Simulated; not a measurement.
## PdS, a known structure type with other elements, at an estimated volume

```
Pd S
1.0
     2.60092    2.60092    0.00000
    -2.60092    2.60092    0.00000
     0.00000    0.00000    5.20183
Pd S
2 2
Direct
  0.00000 0.00000 0.00000
  0.50000 0.50000 0.50000
  0.00000 0.00000 0.50000
  0.50000 0.50000 0.00000
```

Level: PBE, with U_eff = 2.63 eV on Pd d (all-electron-ortho-atomic projectors), collinear spin; 420 eV; 6×6×5 Γ-centred mesh; fermi-dirac occupations (width 0.1 eV); the program, fixed geometry.

The state carries no moments; the state need not be the lowest.

Problem. Which element gives electrons and which takes them?

Solution. Bader charges in e: Pd +0.34, S -0.34. In the mean Pd gives up most and S takes most.

Problem. What do density and ELF say about some of the short contacts?

Solution. Pd–S at 2.60 Å: least valence density 0.36 e/Å³ and ELF 0.30 there. Both are smooth PAW fields, read partly inside the augmentation spheres.

Problem. Are the atoms at rest?

Solution. The forces vanish by the symmetry of the sites.

Problem. Metal or insulator?

Solution. It is a metal, with about 2.8 states/eV a cell as the mean within 0.25 eV of the Fermi level, mostly S p (51 %) and Pd d (42 %).

Origin: a known structure type with other elements, at an estimated volume, so it need not be a known compound.

Time and hardware: the run behind this (4 atoms in its input) took 41 s (wall time) on one thread (processor not recorded). The program was a development build.
